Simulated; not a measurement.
LaAs in the zincblende structure

Computed with an electronic-structure code (plane waves, PAW, 420 eV cutoff): PBE, scalar-relativistic, no spin polarisation, 10×10×10 k-mesh, Gaussian smearing of 0.05 eV. The datasets are the program's generated set soft_2.

```
La As
1.0
     0.00000    3.40417    3.40417
     3.40417    0.00000    3.40417
     3.40417    3.40417    0.00000
La As
1 1
Direct
  0.00000 0.00000 0.00000
  0.25000 0.25000 0.25000
```

The start was a prototype's sites filled with these elements. The Crystallography Open Database lists the compound in space group Fm-3m (rock salt), so this is a trial structure.

The run above is the reference. The same cell was run again with other input settings; several of them aren't fit for production, so the rows show the settings' effect and aren't properties of the material.

```tsv
keys changed	outcome	ΔE (meV/atom)	P (GPa)	gap on the mesh (eV)	cell moment (μB)	largest force component (eV/Å)	SCF iterations	rough core-seconds	new warnings
none (reference)	converged	0.0	0.0	1.46	–	0.000	–	–	–
basis.ecutwfc: 420 → "800 eV"	converged	-0.5	0.0	1.46	–	0.000	6	10	–
accuracy: "medium"; hamiltonian.hubbard: {"sites": [{"species": "La", "l": "f", "u_eff": 4.0}], "double_counting": "fll"}	converged	–	0.5	1.37	–	0.000	7	8	–
scf.lower_state_search: "off"; hamiltonian.pseudopotentials: {"kind": "nc"}	converged	–	-6.6	1.61	–	0.000	8	9	cutoff below recommended
scf.eigensolver.kind: "davidson"; basis.precision: "f64"	converged	0.0	0.0	1.46	–	0.000	6	8	–
scf.occupations.width: 0.05 → 0.3	converged	0.0	0.0	1.46	–	0.000	6	6	–
```

These changes also left energy (to 0.1 meV/atom), pressure, gap, moment and forces as in the reference: scf.occupations.width: 0.05 → null; scf.occupations.method: "gaussian" → "tetrahedron" | basis.ecutrho_ratio: 4 → 9; scf.occupations.method: "gaussian" → "fermi_dirac"; scf.occupations.width: 0.05 → 0.005.

ΔE is the energy with the smearing extrapolated to zero. It is left out where the change alters the Hamiltonian or the spin treatment. The varied runs start from atomic densities (corrected by the program's trained start where that serves), with the default search for lower states unless a row changes it.

**Question.** What happens with these changes: scf.occupations.width: 0.05 → 0.3; hamiltonian.hubbard: {"sites": [{"species": "La", "l": "f", "u_eff": 5.0}], "double_counting": "fll"}?

**Answer.** outcome converged, P (GPa) 0.6, gap on the mesh (eV) 1.36, largest force component (eV/Å) 0.000, SCF iterations 7, rough core-seconds 11.

Other pseudopotential files need their own cutoff; where it is too low, pressure and moments show the cutoff and not the files.

Of the reference: Semilocal functionals underestimate band gaps, commonly by a third or more. These numbers lack spin–orbit coupling.

Hardware for the timed runs behind this: 2 threads of Arm Neoverse V2. The hosts were shared, and the program was a development build.
